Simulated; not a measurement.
**NaScSe₂ (NaFeO2-type structure)**

Method: PBE, scalar-relativistic; no spin polarisation; PAW, 420 eV, Γ-centred 10×10×10 mesh, 0.05 eV Gaussian smearing. The datasets are the program's generated set soft_2.

```yaml
crystal:
  lattice:
    - [1.97034, 1.13758, 6.96171]
    - [-1.97034, 1.13758, 6.96171]
    - [0.00000, -2.27516, 6.96171]
  atoms:
    - { symbol: Na, position: [0.50000, 0.50000, 0.50000] }
    - { symbol: Sc, position: [0.00000, 0.00000, 0.00000] }
    - { symbol: Se, position: [0.26069, 0.26069, 0.26069] }
    - { symbol: Se, position: [0.73931, 0.73931, 0.73931] }
```

The compound is reported in the structure type of the start.

The cell has space group R-3m (read at 0.01 Å). In it the stress is 0.00, 0.00, -0.01, 0.00, 0.00, 0.00 GPa and the largest force component 0.000 eV/Å. Each change below starts from this cell, without further relaxation. Stress is in GPa, positive in compression, in the order xx, yy, zz, yz, xz, xy; energies are counted from the cell above.

Question: What happens when atom 3 (Se) is moved by 0.20 Å along x?

Answer: The energy changes by 67.4 meV per cell, and the force on it along the shift is -0.682 eV/Å (−F/u = 3.41 eV/Å²). Stress: 0.43, 0.23, 0.60, 0.39, 1.55, 0.34. The gap on the mesh goes from 1.29 eV to 1.24 eV.
```tsv
atom	Fx (eV/Å)	Fy	Fz
Na1	0.116	-0.028	-0.043
Sc2	0.356	0.108	0.169
Se3	-0.682	-0.085	-0.135
Se4	0.210	0.005	0.008
```
In a harmonic crystal the energy would rise by −½F·u = ½ × 3.41 × 0.20² eV = 68.2 meV, which matches.

Question: What happens when atom 4 (Se) is moved by 0.05 Å along z?

Answer: The energy changes by 7.9 meV per cell, and the force on it along the shift is -0.317 eV/Å (−F/u = 6.33 eV/Å²). Stress: -0.33, -0.33, -0.64, 0.00, 0.00, 0.00. The gap on the mesh goes from 1.29 eV to 1.25 eV.
```tsv
atom	Fx (eV/Å)	Fy	Fz
Na1	0.000	0.000	0.016
Sc2	0.000	0.000	0.203
Se3	0.000	0.000	0.098
Se4	0.000	0.000	-0.317
```
In a harmonic crystal the energy would rise by −½F·u = ½ × 6.33 × 0.05² eV = 7.9 meV, which matches.

Question: What stress follows from an engineering strain of 3 % in xx, atoms carried along?

Answer: -2.76, -0.90, -0.96, -0.19, 0.00, 0.00 GPa; the energy changes by 25.0 meV per cell.
| atom | Fx (eV/Å) | Fy | Fz |
| --- | --- | --- | --- |
| Na1 | 0.000 | 0.000 | 0.000 |
| Sc2 | 0.000 | 0.000 | 0.000 |
| Se3 | 0.000 | 0.018 | 0.118 |
| Se4 | 0.000 | -0.018 | -0.118 |
The change of the stress over the strain gives a clamped-atom stiffness of about 92 GPa for this component, a secant value that lies under the elastic constant in tension and over it in compression, by several per cent for each per cent of strain.
In a harmonic crystal the energy would rise by V(½Cε² − σ₀ε), with σ₀ the stress of the unstrained cell, = 24.2 meV, close to the run's value; the rest has the sign of the anharmonic part, which a secant stiffness overstates.

Question: What stress follows from an engineering strain of 3 % in xz, atoms carried along?

Answer: 0.08, 0.03, 0.08, 0.04, -1.17, -0.27 GPa; the energy changes by 10.2 meV per cell. The gap on the mesh goes from 1.29 eV to 1.23 eV.
```
atom  Fx (eV/Å)      Fy      Fz
 Na1      0.000   0.000   0.000
 Sc2      0.000   0.000   0.000
 Se3      0.135  -0.004  -0.008
 Se4     -0.135   0.004   0.008
```
The change of the stress over the strain gives a clamped-atom stiffness of about 39 GPa for this component.
In a harmonic crystal the energy would rise by V(½Cε² − σ₀ε), with σ₀ the stress of the unstrained cell, = 10.2 meV, which matches.

Question: All atoms and the cell are disturbed at random:
```xyz
4
Lattice="1.9685 1.2036 7.1055 -1.9711 1.2634 7.0965 0.0505 -2.1479 7.0488" Properties=species:S:1:pos:R:3 pbc="T T T"
Na    0.1569    0.0919   10.6514
Sc   -0.4021   -0.1516   -0.0185
Se   -0.0168    0.1673    5.5787
Se    0.3337    0.3711   15.6646
```
Give the energy change, the stress and the forces.

Answer: 752.5 meV per cell; stress 4.97, 4.36, 5.95, 1.79, 2.25, 1.49 GPa. The gap on the mesh goes from 1.29 eV to 2.06 eV.
```
atom  Fx (eV/Å)      Fy      Fz
 Na1      0.040   0.194  -0.096
 Sc2      2.420   0.954   0.286
 Se3     -1.499  -1.017  -1.404
 Se4     -0.961  -0.131   1.215
```

Question: All atoms and the cell are disturbed at random:
```
CELL_PARAMETERS angstrom
2.06352 1.07034 7.09195
-1.93202 1.09944 7.04997
0.09096 -2.30697 7.09338
ATOMIC_POSITIONS crystal
Na 0.50157 0.50457 0.49533
Sc 0.99609 0.99889 0.00365
Se 0.25277 0.26668 0.26254
Se 0.74957 0.72986 0.73848
```
Give the energy change, the stress and the forces.

Answer: 31.6 meV per cell; stress -1.56, -0.45, -1.62, 0.30, -1.09, 0.31 GPa. The gap on the mesh goes from 1.29 eV to 1.12 eV.
```
atom  Fx (eV/Å)      Fy      Fz
 Na1      0.012  -0.020  -0.036
 Sc2      0.019   0.030   0.098
 Se3      0.191  -0.036   0.110
 Se4     -0.222   0.026  -0.172
```

Kohn–Sham gaps of semilocal functionals lie under measured ones, often by a third or more.

Cost: 7 timed runs behind this (PBE single point; inputs of 4 atoms) needed 12 to 88 s of wall time each (median 47 s), on 2 threads of Arm Neoverse V2. Launch command: `dft run input.yaml --threads 2 --pin off --max-ram 2662MiB --backend cpu --events-out ev --progress --plain --runs-dir out`. The hosts were shared, and the program was a development build.
